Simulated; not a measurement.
An input:

```yaml
crystal:
  lattice:
    - [-2.9773321013, 2.9790067394, 1.6030901642]
    - [2.9790067394, -2.9773321013, 1.6030901642]
    - [2.9770686044, 2.9770686044, -1.600020461]
  atoms:
    - { symbol: Sn, position: [2.31878e-05, 0.9999768122, 0.0] }
    - { symbol: Sn, position: [0.7499768122, 0.2500231878, 0.5] }
hamiltonian:
  xc: pbe
  pseudopotentials:
    kind: paw
    paw:
      Sn: "pseudopotentials/Sn.paw"
basis:
  ecutwfc: 150
  fft_grid_basis: typed
kpoints:
  mp_grid: { grid: [11, 11, 8], shift: [0, 0, 0] }
magnetization:
  spin_polarized: false
scf:
  occupations: { method: fermi_dirac, width: 0.1 }
  lower_state_search: "off"
output:
  stress: true
  write_density: true
  write_potential: true
  elf: true
  volumetric_format: npy
```

Terminal output

```
Warning: basis.ecutwfc = 150 eV is below the records' recommended 420 eV, and the density's cutoff is lower with it unless basis.ecutrho_ratio is high enough to keep the records' density cutoff: compare with a run at a higher cutoff
Warning: basis.ecutrho_ratio 4 (ecutrho = 600 eV, dense FFT grid 20×20×18): the grid does not resolve the core-correction charge of Sn (measure 0.28 e/Å^2.5); warned from 0.08. The energy and each atom's force then go with where the atoms sit on the grid: on a 12-atom cubic HfO2 cell under PBE a rigid shift of all atoms moved the force on Hf by 0.18 eV/Å at 0.48, by 0.036 at 0.24 and by 0.007 at 0.11. If this deck is also warned that a cutoff or its ratio is below what is recommended, mend that before anything below. First try basis.xc_grid, which is 1 on this run (the dense grid itself), where it is not refused (2, then 3). Above 1 the core-correction charge is laid on the exchange–correlation grid, and this warning is never given, whether or not the level is enough: its absence clears nothing. Test the level that you keep as below, above all under a meta-GGA. That key's page has a check by the forces of two runs, which can only reject a level. A larger basis.ecutrho_ratio can raise measure and error alike: a --dry-run at basis.xc_grid: 1 prints this line at no cost. To test a result, follow "To test a result" on basis.ecutrho_ratio's page in the input reference, which also says what the measure is; its shift on this grid is (0.007143, 0.014286, 0.023810), in fractions of the lattice vectors of the cell that is solved
Engine: dft, x86_64-unknown-linux-gnu
Pseudopotentials: kind: paw
Pseudopotential: Sn, paw, valence charge 14, recommended cutoff 420 eV (normal) 
Functional definition: PBE
  parameter kappa = 0.804
  parameter beta = 0.06672455060314922
  exchange = pbe_x(kappa = kappa, mu = beta*pi^2/3)
  correlation = pbe_c(beta = beta)
Crystal: 2 atoms, lattice volume = 56.869 Å³
Basis set: ecut = 150 eV, 243 PW (Γ)
Bands: 18, of which v1, the nominal top of the filled ones, is band 14 counted from 1 (13 counted from 0)
Symmetry: 4 space group operations
Space group: C2/c (ITA 15), of the structure as read, at distance tolerance 3.8e-5 Å
k-points: 270 of 968
Non-local potential: Sn, projectors of the file, l = 0: 2, l = 1: 2, l = 2: 2, l = 3: 2
PAW form: soft (Blöchl's): semilocal exchange-correlation on the pseudo side does not see the compensation charge
PAW one-centre angular grid: Sn, 590 points (default); XC on 64 Gauss nodes
Initial density: superposition of atomic densities (neutral atoms: chi_scale 0, normalization atom), corrected by the library's trained network
Initial wavefunctions: pseudopotential atomic-orbital guess
Functional: x = pbe(κ = 0.804, μ = 0.2195149727645171), c = pbe(β = 0.06672455060314922)
SCF iter   1: F=—  HF=-11980.863057 eV  |F-HF|=—  |Δ(HF+E_count)|=         —  Δρ=2.27e-1  dr2=1.64e1  ethr=1.77e-3  ⟨swp⟩=4.1  Hψ=19995  notcnv=0
SCF iter   2: F=—  HF=-11970.442055 eV  |F-HF|=—  |Δ(HF+E_count)|=    1.04e1  Δρ=1.07e-1  dr2=3.37e0  ethr=1.77e-3  ⟨swp⟩=3.0  Hψ=12833  notcnv=0
SCF iter   3: F=—  HF=-11968.241349 eV  |F-HF|=—  |Δ(HF+E_count)|=    2.20e0  Δρ=1.08e-2  dr2=2.82e-2  ethr=1.77e-3  ⟨swp⟩=3.0  Hψ=10813  notcnv=0
SCF iter   4: F=—  HF=-11968.230492 eV  |F-HF|=—  |Δ(HF+E_count)|=   1.09e-2  Δρ=1.22e-3  dr2=3.87e-4  ethr=1.01e-4  ⟨swp⟩=2.5  Hψ=10421  notcnv=0
SCF iter   5: F=—  HF=-11968.230478 eV  |F-HF|=—  |Δ(HF+E_count)|=   1.36e-5  Δρ=1.92e-4  dr2=1.88e-5  ethr=1.38e-6  ⟨swp⟩=2.9  Hψ=9147  notcnv=0
SCF iter   6: F=—  HF=-11968.230479 eV  |F-HF|=—  |Δ(HF+E_count)|=   2.22e-7  Δρ=5.41e-5  dr2=2.91e-6  ethr=6.72e-8  ⟨swp⟩=1.0  Hψ=4860  notcnv=0
SCF iter   7: F=-11968.230479 eV  HF=-11968.230479 eV  |F-HF|=3.87e-9  |Δ(HF+E_count)|=   3.87e-8  Δρ=3.36e-6  dr2=5.92e-9  ethr=3.57e-10  ⟨swp⟩=5.4  Hψ=27331  notcnv=0
SCF 1 converged in 7 iterations: F = -11968.230479 eV  dr2 = 5.92e-9
SCF converged after 7 iterations
Free energy (F): -11968.230479 eV
Harris-Foulkes:  -11968.230479 eV  (|F-HF|=3.87e-9)
Internal energy: -11968.195371 eV  (E = F + TS)
E sigma→0 (E₀):  -11968.212925 eV
Entropy (-TS):   -0.035108 eV (-17.554 meV/atom)
Fermi energy:    10.090381 eV
--- Per-component energies (eV) ---
  E_band       = -244.329116
  E_kinetic    = 531.751347
  E_local      = -1696.636640  (includes V_loc(G=0)·N_el)
  E_nonlocal   = -125.495343
  E_hartree    = 967.172548
  E_xc         = -800.935454
  E_vxc        = -235.058867  (∫ρ·V_xc dr)
  E_paw        = -8201.147079  (= ΣΔE_a)
  E_vpaw       = -653.236394  (= ΣTr[D̂ρ^β])
  E_aug_tail   = -0.000118  (compensation charges beyond the density's cutoff)
  E_ewald      = -2642.904631
  E_smearing   = -0.035108  (= −TS)
  E_closure    = -0.000000  (closes the sum)
  Σ components = -11968.230479   (vs F -11968.230479, Δ=0.00e0)
--- Stress (GPa, compression-positive) ---
        6.946289       0.969550      -0.317078
        0.969550       6.946289      -0.317078
       -0.317078      -0.317078     -11.882240
  P = ⅓ Tr σ = 0.6701 GPa (6.701 kbar)
--- Band table (eV; the first three rows and the last of 270) ---
  k-point 0: bands = ["-16.5784", "-15.8578", "-15.7460", "-15.7448", "-15.4251", "-14.1792", "-13.7364", "-13.7355", "-12.9448", "-12.0815", "-1.2318", "4.8415", "8.2918", "8.2935", "13.3481", "16.1032", "16.1044", "16.8135"]
  k-point 1: bands = ["-16.1240", "-15.7475", "-15.5493", "-15.4209", "-15.1533", "-14.5404", "-14.2053", "-14.1135", "-13.7172", "-13.2930", "-1.1070", "4.2969", "8.4477", "8.7276", "14.0614", "15.1727", "15.2868", "16.8366"]
  k-point 2: bands = ["-15.6282", "-15.5861", "-15.2777", "-14.9227", "-14.4269", "-14.1639", "-13.6304", "-13.5958", "-13.4746", "-12.6889", "-0.7065", "3.1602", "8.9068", "9.4440", "13.8308", "13.9739", "15.8222", "16.5909"]
  k-point 269: bands = ["-15.1697", "-15.1697", "-14.3444", "-14.3444", "-13.2369", "-13.2369", "-12.8853", "-12.8853", "-12.0303", "-12.0303", "1.7345", "1.7345", "5.9476", "5.9476", "15.3675", "15.3675", "19.0399", "19.0399"]
```

Launched by

```sh
dft run input.yaml --threads 1 --pin off --max-ram 3584MiB --backend cpu --events-out ev --progress --plain --runs-dir out
```

On 1 thread of Intel(R) Xeon(R) Platinum 8259CL CPU @ 2.50GHz (Skylake/Cascade Lake) (shared host) this took about 7.8 s of wall time and 7.8 s of CPU time.
